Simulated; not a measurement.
Input

```yaml
crystal:
  lattice:
    - [0.0, 1.7610717777, 1.7610717777]
    - [1.7610717777, 0.0, 1.7610717777]
    - [1.7610717777, 1.7610717777, 0.0]
  atoms:
    - { symbol: Co, position: [0.0, 0.0, 0.0], spin: 1.733 }
hamiltonian:
  xc: pbe
  pseudopotentials:
    kind: paw
    paw:
      Co: "pseudopotentials/Co.paw"
basis:
  ecutwfc: 420
  fft_grid_basis: typed
kpoints:
  mp_grid: { grid: [25, 25, 25], shift: [0, 0, 0] }
magnetization:
  spin_polarized: true
scf:
  occupations: { method: fermi_dirac, width: 0.05 }
```

and its output:

```
Engine: dft, x86_64-unknown-linux-gnu
Pseudopotentials: kind: paw
Pseudopotential: Co, paw, valence charge 17, recommended cutoff 420 eV (normal) 
Functional definition: PBE
  parameter kappa = 0.804
  parameter beta = 0.06672455060314922
  exchange = pbe_x(kappa = kappa, mu = beta*pi^2/3)
  correlation = pbe_c(beta = beta)
Crystal: 1 atoms, lattice volume = 10.923 Å³
Basis set: ecut = 420 eV, 181 PW (Γ)
Bands: 14, of which v1, the nominal top of the filled ones, is band 9 counted from 1 (8 counted from 0)
Symmetry: 48 space group operations
Space group: Fm-3m (ITA 225), of the structure as read, at distance tolerance 2.2e-5 Å
Magnetic group: BNS 225.116 (UNI 1618), of the structure as read, at distance tolerance 2.2e-5 Å
k-points: 455 of 15625
Non-local potential: Co, projectors of the file, l = 0: 3, l = 1: 2, l = 2: 3, l = 3: 1
PAW form: soft (Blöchl's): semilocal exchange-correlation on the pseudo side does not see the compensation charge
PAW one-centre angular grid: Co, 590 points (default); XC on 64 Gauss nodes
Initial density: superposition of atomic densities (chi_scale 0.1, normalization cell)
Starting moments: Σ|m| = 1.733 μB on 1 of 1 site
Initial wavefunctions: pseudopotential atomic-orbital guess
Functional: x = pbe(κ = 0.804, μ = 0.2195149727645171), c = pbe(β = 0.06672455060314922)
SCF iter   1: F=—  HF=-5125.900743 eV  |F-HF|=—  |Δ(HF+E_count)|=         —  Δρ=1.22e-1 (↑2.71e-2 ↓1.22e-1)  dr2=1.38e0  dr2_m=2.31e-1  M=1.754 μB ∫|m|=1.822 μB  β_m=0.30  ethr=3.10e-3  ⟨swp⟩=5.6  Hψ=63412  notcnv=0
Mixer restart at iter 1: flushing history
SCF iter   2: F=—  HF=-5125.378711 eV  |F-HF|=—  |Δ(HF+E_count)|=   5.22e-1  Δρ=6.67e-2 (↑6.67e-2 ↓2.06e-2)  dr2=1.18e-1  dr2_m=1.82e-1  M=1.767 μB ∫|m|=1.856 μB  β_m=0.29  ethr=3.10e-3  ⟨swp⟩=2.9  Hψ=31937  notcnv=0  defer=470
SCF iter   3: F=—  HF=-5125.663889 eV  |F-HF|=—  |Δ(HF+E_count)|=   2.85e-1  Δρ=3.51e-2 (↑3.51e-2 ↓2.44e-2)  dr2=8.11e-3  dr2_m=8.65e-2  M=1.743 μB ∫|m|=1.843 μB  β_m=0.56  ethr=6.95e-4  ⟨swp⟩=2.4  Hψ=24916  notcnv=0  defer=458
SCF iter   4: F=—  HF=-5126.105807 eV  |F-HF|=—  |Δ(HF+E_count)|=   4.42e-1  Δρ=1.09e-2 (↑9.31e-3 ↓1.09e-2)  dr2=2.77e-2  dr2_m=6.69e-4  M=1.678 μB ∫|m|=1.812 μB  β_m=0.75  ethr=4.77e-5  ⟨swp⟩=2.4  Hψ=26618  notcnv=0  defer=448
SCF iter   5: F=—  HF=-5126.135851 eV  |F-HF|=—  |Δ(HF+E_count)|=   3.00e-2  Δρ=6.20e-3 (↑6.20e-3 ↓5.35e-3)  dr2=8.56e-3  dr2_m=8.42e-5  M=1.659 μB ∫|m|=1.801 μB  β_m=0.88  ethr=4.77e-5  ⟨swp⟩=2.1  Hψ=23253  notcnv=0  defer=462
SCF iter   6: F=—  HF=-5126.140833 eV  |F-HF|=—  |Δ(HF+E_count)|=   4.98e-3  Δρ=7.09e-4 (↑7.09e-4 ↓2.17e-4)  dr2=1.74e-5  dr2_m=2.12e-5  M=1.649 μB ∫|m|=1.796 μB  β_m=0.94  ethr=4.77e-5  ⟨swp⟩=2.4  Hψ=24087  notcnv=0  defer=483
SCF iter   7: F=—  HF=-5126.140837 eV  |F-HF|=—  |Δ(HF+E_count)|=   4.55e-6  Δρ=3.71e-4 (↑1.28e-4 ↓3.71e-4)  dr2=3.73e-6  dr2_m=6.12e-6  M=1.649 μB ∫|m|=1.797 μB  β_m=0.97  ethr=1.02e-7  ⟨swp⟩=2.2  Hψ=20005  notcnv=0  defer=483
SCF iter   8: F=—  HF=-5126.140838 eV  |F-HF|=—  |Δ(HF+E_count)|=   9.04e-7  Δρ=6.20e-5 (↑1.37e-5 ↓6.20e-5)  dr2=9.90e-8  dr2_m=1.14e-7  M=1.649 μB ∫|m|=1.797 μB  β_m=0.84  ethr=2.20e-8  ⟨swp⟩=2.0  Hψ=17866  notcnv=0  defer=483
SCF iter   9: F=-5126.140838 eV  HF=-5126.140838 eV  |F-HF|=2.03e-8  |Δ(HF+E_count)|=   1.70e-8  Δρ=1.95e-5 (↑6.49e-6 ↓1.95e-5)  dr2=2.53e-8  dr2_m=5.33e-9  M=1.649 μB ∫|m|=1.797 μB  ethr=5.82e-10  ⟨swp⟩=1.0  Hψ=29425  notcnv=0
SCF 1 converged in 9 iterations: F = -5126.140838 eV  dr2 = 2.53e-8
SCF converged after 9 iterations
Magnetization: 1.6492 μB (9.3246 up, 7.6754 down)
Absolute magnetization: 1.7976 μB (∫|ρ↑−ρ↓|, with the PAW one-centre terms)
Spin contamination: 0.0261 ħ² per cell (⟨S²⟩ above its minimum at these occupations)
Per-site moments (μB) at R_I (Å): [(1.717280393125991, 1.0273442818385323)]
Free energy (F): -5126.140838 eV
Harris-Foulkes:  -5126.140838 eV  (|F-HF|=2.03e-8)
Internal energy: -5126.130968 eV  (E = F + TS)
E sigma→0 (E₀):  -5126.135903 eV
Entropy (-TS):   -0.009870 eV (-9.870 meV/atom)
Fermi energy:    18.658175 eV
--- Per-component energies (eV) ---
  E_band       = -246.415799
  E_kinetic    = 453.380465
  E_local      = -2841.665485  (includes V_loc(G=0)·N_el)
  E_nonlocal   = 454.145635
  E_hartree    = 1190.625137
  E_xc         = -158.942043
  E_vxc        = -205.099545  (∫ρ·V_xc dr)
  E_paw        = -1515.112235  (= ΣΔE_a)
  E_vpaw       = -488.416557  (= ΣTr[D̂ρ^β])
  E_aug_tail   = 0.000108  (compensation charges beyond the density's cutoff)
  E_ewald      = -2708.562550
  E_smearing   = -0.009870  (= −TS)
  E_closure    = -0.000000  (closes the sum)
  Σ components = -5126.140838   (vs F -5126.140838, Δ=0.00e0)
```

Launched by

```sh
dft run input.yaml --threads 1 --pin off --max-ram 3584MiB --backend cpu --events-out ev --progress --plain --runs-dir out
```

On 1 thread of Intel(R) Xeon(R) Platinum 8259CL CPU @ 2.50GHz (Skylake/Cascade Lake) (shared host) this took about 23 s of wall time and 20 s of CPU time.
